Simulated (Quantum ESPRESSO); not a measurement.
# KI (Fm-3m): zone-centre phonons, part 3 of 4

Aim: the zone-centre modes of KI (Fm-3m).

Quantum ESPRESSO 7.5; DFT LDA, scalar-relativistic, plane waves, PseudoDojo norm-conserving pseudopotentials.

So far. Step 6 (Modes with the sum rule): The rule moves no optical mode by more than 0.1 cm⁻¹. Step 7 (The LO-TO splitting (1 0 0)): The field moves one mode, from 115 to 146 cm⁻¹; the others stay.

### Step 9. Linear response at Γ, volume × 0.94

It starts from a fresh copy of the ground state of step 8.

Contents of ph.in:

```
phonons
 &inputph
    prefix='x',
    outdir='./tmp',
    fildyn='s.dyn',
    tr2_ph=1.0d-18,
    epsil=.true.,
 /
0.000000000000 0.000000000000 0.000000000000
```

Run with:

```console
> OMP_NUM_THREADS=1 mpirun -n 4 ph.x -nk 4 -in ph.in > ph.out
```

Output:

```text
[banners, grids, parts of the stress and lines that vanish by symmetry left out]
[banner, memory and clock lines left out]
Program PHONON v.7.5

     ./tmp/x.save/

     IMPORTANT: XC functional enforced from input :
     Exchange-correlation= PW
                           (   1   4   0   0   0   0   0)
     Any further DFT definition will be discarded
     Please, verify this is what you really want

     G-vector sticks info

     Reading collected, re-writing distributed wavefunctions in ./tmp/

     Number and degeneracy of irreps per q-point
       N         xq(1)         xq(2)         xq(3)   N irreps
       1   0.000000000   0.000000000   0.000000000       2
        3   3

     Calculation of q =    0.0000000   0.0000000   0.0000000

     phonons

     bravais-lattice index     =            0
     lattice parameter (alat)  =       8.9237  a.u.
     unit-cell volume          =     502.4742 (a.u.)^3
     number of atoms/cell      =            2
     number of atomic types    =            2
     kinetic-energy cut-off    =      79.0000  Ry
     charge density cut-off    =     316.0000  Ry
     convergence threshold     =      1.0E-18
     beta                      =       0.7000
     number of iterations used =            4
     Exchange-correlation= PW
                           (   1   4   0   0   0   0   0)

     celldm(1)=    8.92366  celldm(2)=    0.00000  celldm(3)=    0.00000
     celldm(4)=    0.00000  celldm(5)=    0.00000  celldm(6)=    0.00000

     crystal axes: (cart. coord. in units of alat)
               a(1) = ( -0.7071  0.0000  0.7071 )
               a(2) = (  0.0000  0.7071  0.7071 )
               a(3) = ( -0.7071  0.7071  0.0000 )

     reciprocal axes: (cart. coord. in units 2 pi/alat)
               b(1) = ( -0.7071 -0.7071  0.7071 )
               b(2) = (  0.7071  0.7071  0.7071 )
               b(3) = ( -0.7071  0.7071 -0.7071 )

     Atoms inside the unit cell:

     Cartesian axes

     site n.  atom      mass           positions (alat units)
        1  K      39.0983   tau(    1) = (    0.00000    0.00000    0.00000  )
        2  I     126.9045   tau(    2) = (   -0.70711    0.70711    0.70711  )

     Computing dynamical matrix for
                    q = (   0.0000000   0.0000000   0.0000000 )

     49 Sym.Ops. (with q -> -q+G )

     G cutoff =  637.4017  (  47591 G-vectors)     FFT grid: ( 54, 54, 54)
     number of k points=    29
                       cart. coord. in units 2pi/alat
        k(    1) = (   0.0000000   0.0000000   0.0000000), wk =   0.0039062
        k(    2) = (  -0.0883883   0.0883883  -0.0883883), wk =   0.0312500
        k(    3) = (  -0.1767767   0.1767767  -0.1767767), wk =   0.0312500
        [... further k-points left out ...]

     PseudoPot. # 1 for K  read from file:
     ./pseudo/K.upf
     Pseudo is Norm-conserving + core correction, Zval =  9.0
     Using radial grid of 2170 points,  6 beta functions with:
                l(1) =   0
                l(2) =   0
                l(3) =   1
                l(4) =   1
                l(5) =   2
                l(6) =   2

     PseudoPot. # 2 for I  read from file:
     ./pseudo/I.upf
     Pseudo is Norm-conserving + core correction, Zval =  7.0
     Using radial grid of 1182 points,  6 beta functions with:
                l(1) =   0
                l(2) =   0
                l(3) =   1
                l(4) =   1
                l(5) =   2
                l(6) =   2

     Mode symmetry, O_h (m-3m)  point group:

     Electric field:
     Dielectric constant
     Born effective charges as d Force / d E

     Atomic displacements:
     There are    2 irreducible representations

     Representation     1      3 modes -  To be done

     Representation     2      3 modes -  To be done

     Alpha used in Ewald sum =   2.8000

     Electric Fields Calculation

      iter #   1   av.it.:   7.5
      thresh= 1.000E-02 alpha_mix =  0.700 |ddv_scf|^2 =  1.117E-07

      iter #   2   av.it.:  12.7
      thresh= 3.343E-05 alpha_mix =  0.700 |ddv_scf|^2 =  1.195E-08

      iter #   3   av.it.:  12.4
      thresh= 1.093E-05 alpha_mix =  0.700 |ddv_scf|^2 =  5.743E-11

      iter #   4   av.it.:  13.0
      thresh= 7.579E-07 alpha_mix =  0.700 |ddv_scf|^2 =  9.156E-12

      iter #   5   av.it.:  12.6
      thresh= 3.026E-07 alpha_mix =  0.700 |ddv_scf|^2 =  7.855E-14

      iter #   6   av.it.:  12.6
      thresh= 2.803E-08 alpha_mix =  0.700 |ddv_scf|^2 =  8.851E-17

      iter #   7   av.it.:  12.8
      thresh= 9.408E-10 alpha_mix =  0.700 |ddv_scf|^2 =  4.534E-18

      iter #   8   av.it.:  12.6
      thresh= 2.129E-10 alpha_mix =  0.700 |ddv_scf|^2 =  3.462E-20

     End of electric fields calculation

          Dielectric constant in cartesian axis

          (       3.239224037      -0.000000000      -0.000000000 )
          (      -0.000000000       3.239224037       0.000000000 )
          (      -0.000000000       0.000000000       3.239224037 )

          Effective charges (d Force / dE) in cartesian axis without acoustic sum rule applied (asr)

           atom    1  K     Mean Z*:        1.08272
      Ex  (        1.08272       -0.00000       -0.00000 )
      Ey  (       -0.00000        1.08272        0.00000 )
      Ez  (        0.00000       -0.00000        1.08272 )
           atom    2  I     Mean Z*:       -1.08409
      Ex  (       -1.08409       -0.00000        0.00000 )
      Ey  (       -0.00000       -1.08409       -0.00000 )
      Ez  (        0.00000       -0.00000       -1.08409 )

          Effective charges Sum: Mean:       -0.00137
             -0.00137       -0.00000        0.00000
             -0.00000       -0.00137       -0.00000
              0.00000       -0.00000       -0.00137

          Effective charges (d Force / dE) in cartesian axis with asr applied:
           atom    1  K     Mean Z*:        1.08341
      E*x (        1.08341       -0.00000       -0.00000 )
      E*y (       -0.00000        1.08341        0.00000 )
      E*z (       -0.00000        0.00000        1.08341 )
           atom    2  I     Mean Z*:       -1.08341
      E*x (       -1.08341        0.00000        0.00000 )
      E*y (        0.00000       -1.08341       -0.00000 )
      E*z (        0.00000       -0.00000       -1.08341 )

     Representation #   1 modes #   1   2   3

     Self-consistent Calculation

      iter #   1   av.it.:   5.9
      thresh= 1.000E-02 alpha_mix =  0.700 |ddv_scf|^2 =  3.705E-08

      iter #   2   av.it.:  12.9
      thresh= 1.925E-05 alpha_mix =  0.700 |ddv_scf|^2 =  4.818E-09

      iter #   3   av.it.:  12.9
      thresh= 6.941E-06 alpha_mix =  0.700 |ddv_scf|^2 =  5.418E-11

      iter #   4   av.it.:  13.4
      thresh= 7.361E-07 alpha_mix =  0.700 |ddv_scf|^2 =  3.625E-12

      iter #   5   av.it.:  13.1
      thresh= 1.904E-07 alpha_mix =  0.700 |ddv_scf|^2 =  2.299E-14

      iter #   6   av.it.:  12.9
      thresh= 1.516E-08 alpha_mix =  0.700 |ddv_scf|^2 =  1.742E-16

[...]
End of self-consistent calculation

     Convergence has been achieved

     Representation #   2 modes #   4   5   6

     Self-consistent Calculation

[...]
iter #   2   av.it.:  13.4
      thresh= 5.328E-05 alpha_mix =  0.700 |ddv_scf|^2 =  5.479E-08

      iter #   3   av.it.:  13.0
      thresh= 2.341E-05 alpha_mix =  0.700 |ddv_scf|^2 =  3.539E-10

      iter #   4   av.it.:  12.8
      thresh= 1.881E-06 alpha_mix =  0.700 |ddv_scf|^2 =  9.601E-12

      iter #   5   av.it.:  13.0
      thresh= 3.099E-07 alpha_mix =  0.700 |ddv_scf|^2 =  2.309E-13

      iter #   6   av.it.:  13.0
      thresh= 4.806E-08 alpha_mix =  0.700 |ddv_scf|^2 =  5.994E-16

      iter #   7   av.it.:  12.8
      thresh= 2.448E-09 alpha_mix =  0.700 |ddv_scf|^2 =  1.764E-17

      iter #   8   av.it.:  12.9
      thresh= 4.200E-10 alpha_mix =  0.700 |ddv_scf|^2 =  1.312E-20

     End of self-consistent calculation

     Convergence has been achieved

     Number of q in the star =    1
     List of q in the star:
          1   0.000000000   0.000000000   0.000000000

          Dielectric constant in cartesian axis

          (       3.239224037      -0.000000000      -0.000000000 )
          (      -0.000000000       3.239224037       0.000000000 )
          (      -0.000000000       0.000000000       3.239224037 )

          Effective charges (d Force / dE) in cartesian axis without acoustic sum rule applied (asr)

           atom    1  K     Mean Z*:        1.08272
      Ex  (        1.08272       -0.00000       -0.00000 )
      Ey  (       -0.00000        1.08272        0.00000 )
      Ez  (        0.00000       -0.00000        1.08272 )
           atom    2  I     Mean Z*:       -1.08409
      Ex  (       -1.08409       -0.00000        0.00000 )
      Ey  (       -0.00000       -1.08409       -0.00000 )
      Ez  (        0.00000       -0.00000       -1.08409 )

          Effective charges Sum: Mean:       -0.00137
             -0.00137       -0.00000        0.00000
             -0.00000       -0.00137       -0.00000
              0.00000       -0.00000       -0.00137

          Effective charges (d Force / dE) in cartesian axis with asr applied:
           atom    1  K     Mean Z*:        1.08341
      E*x (        1.08341       -0.00000       -0.00000 )
      E*y (       -0.00000        1.08341        0.00000 )
      E*z (       -0.00000        0.00000        1.08341 )
           atom    2  I     Mean Z*:       -1.08341
      E*x (       -1.08341        0.00000        0.00000 )
      E*y (        0.00000       -1.08341       -0.00000 )
      E*z (        0.00000       -0.00000       -1.08341 )

     Diagonalizing the dynamical matrix

     q = (    0.000000000   0.000000000   0.000000000 )

 **************************************************************************
     freq (    1) =      -0.022242 [THz] =      -0.741916 [cm-1]
     freq (    2) =      -0.022242 [THz] =      -0.741916 [cm-1]
     freq (    3) =      -0.022242 [THz] =      -0.741916 [cm-1]
     freq (    4) =       3.932849 [THz] =     131.185723 [cm-1]
     freq (    5) =       3.932849 [THz] =     131.185723 [cm-1]
     freq (    6) =       3.932849 [THz] =     131.185723 [cm-1]
 **************************************************************************

     Mode symmetry, O_h (m-3m)  point group:

     freq (   1-   3) =         -0.7  [cm-1]   --> T_1u G_15  G_4- I
     freq (   4-   6) =        131.2  [cm-1]   --> T_1u G_15  G_4- I
```

Wall time 3.8 min (4 MPI ranks of Arm Neoverse V2, shared host); 15 min of CPU time.

This step gave:

- miss of the charge sum rule: 0.001370 e
- largest acoustic frequency at the zone centre before the sum rule: -0.74 cm⁻¹
- highest optical zone-centre mode (no LO-TO term): 131.2 cm⁻¹
- lowest optical zone-centre mode: 131.2 cm⁻¹
- mean high-frequency dielectric constant: 3.239
- largest Born charge in size (third of the trace): 1.084 e

Born charge (rows field, columns displacement), before the sum rule (e), principal values of the symmetric part by kind of site:

```tsv
atom	atoms with these values	low	middle	high	mean
K1	1	1.08	1.08	1.08	1.08
I2	1	-1.08	-1.08	-1.08	-1.08
```

In full for K1:

```
1.08 0.00 0.00
0.00 1.08 0.00
0.00 0.00 1.08
```

High-frequency dielectric tensor:

```
3.24 0.00 0.00
0.00 3.24 0.00
0.00 0.00 3.24
```

The highest optical mode without the LO-TO term lies at 131.2 cm⁻¹.

### Step 10. Self-consistent run for the response, volume × 0.97

Contents of scf.in:

```
 &control
    calculation='scf',
    prefix='x',
    outdir='./tmp',
    pseudo_dir='./pseudo',
    tprnfor=.true.,
    tstress=.true.,
 /
 &system
    ibrav=0,
    nat=2,
    ntyp=2,
    ecutwfc=79.0,
    occupations='fixed',
    nbnd=10,
 /
 &electrons
    conv_thr=1.0d-12,
    mixing_beta=0.7,
    electron_maxstep=100,
 /
ATOMIC_SPECIES
 K      39.0983  K.upf
 I     126.9045  I.upf
CELL_PARAMETERS angstrom
    -3.374248246    0.000000000    3.374248246
     0.000000000    3.374248246    3.374248246
    -3.374248246    3.374248246    0.000000000
ATOMIC_POSITIONS crystal
 K      0.000000000   0.000000000   0.000000000
 I      0.500000000   0.500000000   0.500000000
K_POINTS automatic
 8 8 8 0 0 0
```

Run with:

```console
> OMP_NUM_THREADS=1 mpirun -n 4 pw.x -nk 4 -in scf.in > scf.out
```

Output:

```text
[banners, grids, parts of the stress and lines that vanish by symmetry left out]
[banner, memory and clock lines left out]
Program PWSCF v.7.5

[...]
kinetic-energy cutoff     =      79.0000  Ry
     charge density cutoff     =     316.0000  Ry
     scf convergence threshold =      1.0E-12
[...]
Exchange-correlation= SLA  PW   NOGX NOGC
                           (   1   4   0   0   0   0   0)
[...]
48 Sym. Ops., with inversion, found
[...]
number of k points=    29
[...]
End of self-consistent calculation
[...]
highest occupied, lowest unoccupied level (ev):     2.1594    6.1086
!    total energy              =     -86.09027921 Ry
[...]
convergence has been achieved in   9 iterations
[...]
atom    1 type  1   force =     0.00000000   -0.00000000    0.00000000
     atom    2 type  2   force =     0.00000000    0.00000000   -0.00000000
     Total force =     0.000000     Total SCF correction =     0.000000
[...]
total   stress  (Ry/bohr**3)                   (kbar)     P=        5.23
[...]
XML data file, charge density, pseudopotentials, collected wavefunctions
```

The job ended after 12 s (4 MPI ranks).

This step gave:

* volume per atom: 38.42 Å³
* pressure: 0.523 GPa
* gap on the k-mesh: 3.949 eV

### Step 11. Linear response at Γ, volume × 0.97

It starts from a fresh copy of the ground state of step 10.

ph.in is that of step 9.

Run with:

```console
> OMP_NUM_THREADS=1 mpirun -n 4 ph.x -nk 4 -in ph.in > ph.out
```

Output:

```text
[banners, grids, parts of the stress and lines that vanish by symmetry left out]
[banner, memory and clock lines left out]
Program PHONON v.7.5

[...]
Exchange-correlation= PW
                           (   1   4   0   0   0   0   0)
[...]
kinetic-energy cut-off    =      79.0000  Ry
     charge density cut-off    =     316.0000  Ry
     convergence threshold     =      1.0E-18
[...]
Exchange-correlation= PW
                           (   1   4   0   0   0   0   0)
[...]
q = (   0.0000000   0.0000000   0.0000000 )
     49 Sym.Ops. (with q -> -q+G )
     G cutoff =  650.8923  (  49229 G-vectors)     FFT grid: ( 54, 54, 54)
     number of k points=    29
[...]
Mode symmetry, O_h (m-3m)  point group:
[...]
Dielectric constant
[...]
End of electric fields calculation
          Dielectric constant in cartesian axis
          (       3.181004231       0.000000000       0.000000000 )
[...]
Ey  (        0.00000        1.09478        0.00000 )
      Ez  (       -0.00000        0.00000        1.09478 )
           atom    2  I     Mean Z*:       -1.09612
      Ex  (       -1.09612        0.00000        0.00000 )
      Ey  (        0.00000       -1.09612       -0.00000 )
      Ez  (        0.00000       -0.00000       -1.09612 )
          Effective charges Sum: Mean:       -0.00134
[...]
Effective charges (d Force / dE) in cartesian axis with asr applied:
           atom    1  K     Mean Z*:        1.09545
[...]
atom    2  I     Mean Z*:       -1.09545
[...]
q = (    0.000000000   0.000000000   0.000000000 )
[...]
freq (    1) =      -0.004319 [THz] =      -0.144059 [cm-1]
     freq (    2) =      -0.004319 [THz] =      -0.144059 [cm-1]
     freq (    3) =      -0.004319 [THz] =      -0.144059 [cm-1]
     freq (    4) =       3.680432 [THz] =     122.765991 [cm-1]
     freq (    5) =       3.680432 [THz] =     122.765991 [cm-1]
     freq (    6) =       3.680432 [THz] =     122.765991 [cm-1]
[...]
Mode symmetry, O_h (m-3m)  point group:
     freq (   1-   3) =         -0.1  [cm-1]   --> T_1u G_15  G_4- I
     freq (   4-   6) =        122.8  [cm-1]   --> T_1u G_15  G_4- I
```

The job ended after 3.8 min (4 MPI ranks).

Read from the output:

```yaml
miss_of_the_charge_sum_rule: 0.001340 e
largest_acoustic_frequency_at_the_zone_centre_before_the_sum_rule: -0.14 cm⁻¹
highest_optical_zone_centre_mode_no_lo_to_term: 122.8 cm⁻¹
lowest_optical_zone_centre_mode: 122.8 cm⁻¹
mean_high_frequency_dielectric_constant: 3.181
largest_born_charge_in_size_third_of_the_trace: 1.096 e
```

Born charge (rows field, columns displacement), before the sum rule (e), principal values of the symmetric part by kind of site:

```tsv
atom	atoms with these values	low	middle	high	mean
K1	1	1.09	1.09	1.09	1.09
I2	1	-1.10	-1.10	-1.10	-1.10
```

In full for K1:

```
1.09 0.00 0.00
0.00 1.09 0.00
0.00 0.00 1.09
```

The highest optical mode without the LO-TO term lies at 122.8 cm⁻¹, -8.4 from the run before.

### Step 12. Self-consistent run for the response, volume × 1.03

Changes to scf.in since step 10:

```diff
@@ -25,5 +25,5 @@
 CELL_PARAMETERS angstrom
-    -3.374248246    0.000000000    3.374248246
-     0.000000000    3.374248246    3.374248246
-    -3.374248246    3.374248246    0.000000000
+    -3.442433248    0.000000000    3.442433248
+     0.000000000    3.442433248    3.442433248
+    -3.442433248    3.442433248    0.000000000
 ATOMIC_POSITIONS crystal
```

Run with:

```console
> OMP_NUM_THREADS=1 mpirun -n 4 pw.x -nk 4 -in scf.in > scf.out
```

Output:

```text
[banners, grids, parts of the stress and lines that vanish by symmetry left out]
[banner, memory and clock lines left out]
Program PWSCF v.7.5

[...]
kinetic-energy cutoff     =      79.0000  Ry
     charge density cutoff     =     316.0000  Ry
     scf convergence threshold =      1.0E-12
[...]
Exchange-correlation= SLA  PW   NOGX NOGC
                           (   1   4   0   0   0   0   0)
[...]
48 Sym. Ops., with inversion, found
[...]
number of k points=    29
[...]
End of self-consistent calculation
[...]
highest occupied, lowest unoccupied level (ev):     1.6778    5.4671
!    total energy              =     -86.09031045 Ry
[...]
convergence has been achieved in  10 iterations
[...]
atom    1 type  1   force =    -0.00000000   -0.00000000    0.00000000
     atom    2 type  2   force =    -0.00000000   -0.00000000   -0.00000000
     Total force =     0.000000     Total SCF correction =     0.000000
[...]
total   stress  (Ry/bohr**3)                   (kbar)     P=       -4.42
[...]
XML data file, charge density, pseudopotentials, collected wavefunctions
```

It took 13 s on 4 MPI ranks; 51 s of CPU time.

Numbers from this step:

```yaml
volume_per_atom: 40.79 Å³
pressure: -0.442 GPa
gap_on_the_k_mesh: 3.789 eV
```

### Step 13. Zone-centre response, volume × 1.03

It starts from a fresh copy of the ground state of step 12.

ph.in is that of step 11.

Run with:

```console
> OMP_NUM_THREADS=1 mpirun -n 4 ph.x -nk 4 -in ph.in > ph.out
```

Output:

```text
[banners, grids, parts of the stress and lines that vanish by symmetry left out]
[banner, memory and clock lines left out]
Program PHONON v.7.5

[...]
Exchange-correlation= PW
                           (   1   4   0   0   0   0   0)
[...]
kinetic-energy cut-off    =      79.0000  Ry
     charge density cut-off    =     316.0000  Ry
     convergence threshold     =      1.0E-18
[...]
Exchange-correlation= PW
                           (   1   4   0   0   0   0   0)
[...]
q = (   0.0000000   0.0000000   0.0000000 )
     49 Sym.Ops. (with q -> -q+G )
     G cutoff =  677.4639  (  51913 G-vectors)     FFT grid: ( 54, 54, 54)
     number of k points=    29
[...]
Mode symmetry, O_h (m-3m)  point group:
[...]
Dielectric constant
[...]
End of electric fields calculation
          Dielectric constant in cartesian axis
          (       3.076322559      -0.000000000      -0.000000000 )
[...]
Ey  (        0.00000        1.11681        0.00000 )
      Ez  (       -0.00000        0.00000        1.11681 )
           atom    2  I     Mean Z*:       -1.11812
      Ex  (       -1.11812       -0.00000       -0.00000 )
      Ey  (       -0.00000       -1.11812       -0.00000 )
      Ez  (        0.00000        0.00000       -1.11812 )
          Effective charges Sum: Mean:       -0.00131
[...]
Effective charges (d Force / dE) in cartesian axis with asr applied:
           atom    1  K     Mean Z*:        1.11747
[...]
atom    2  I     Mean Z*:       -1.11747
[...]
q = (    0.000000000   0.000000000   0.000000000 )
[...]
freq (    1) =      -0.020876 [THz] =      -0.696346 [cm-1]
     freq (    2) =      -0.020876 [THz] =      -0.696346 [cm-1]
     freq (    3) =      -0.020876 [THz] =      -0.696346 [cm-1]
     freq (    4) =       3.211319 [THz] =     107.118068 [cm-1]
     freq (    5) =       3.211319 [THz] =     107.118068 [cm-1]
     freq (    6) =       3.211319 [THz] =     107.118068 [cm-1]
[...]
Mode symmetry, O_h (m-3m)  point group:
     freq (   1-   3) =         -0.7  [cm-1]   --> T_1u G_15  G_4- I
     freq (   4-   6) =        107.1  [cm-1]   --> T_1u G_15  G_4- I
```

It took 3.8 min on 4 MPI ranks.

Numbers from this step:

| Property | Result |
| --- | --- |
| miss of the charge sum rule | 0.001310 e |
| largest acoustic frequency at the zone centre before the sum rule | -0.7 cm⁻¹ |
| highest optical zone-centre mode (no LO-TO term) | 107.1 cm⁻¹ |
| lowest optical zone-centre mode | 107.1 cm⁻¹ |
| mean high-frequency dielectric constant | 3.076 |
| largest Born charge in size (third of the trace) | 1.118 e |

Born charge (rows field, columns displacement), before the sum rule (e), principal values of the symmetric part by kind of site:

```tsv
atom	atoms with these values	low	middle	high	mean
K1	1	1.12	1.12	1.12	1.12
I2	1	-1.12	-1.12	-1.12	-1.12
```

In full for K1:

```
1.12 0.00 0.00
0.00 1.12 0.00
0.00 0.00 1.12
```

The highest optical mode without the LO-TO term lies at 107.1 cm⁻¹, -15.6 from the run before.

(Continued in part 4 of 4.)

[Host names and launcher messages were left out of these logs when they were recorded.]

[Logs are printed without paths, hosts, clocks, repeated set-up lines and the standing remarks that a program may print on its own settings, such as how far it seeks lower states.]

[Hosts, paths, dates, database ids (printed as entryN), source tags and the programs' standing remarks are cut or masked in the printed files.]
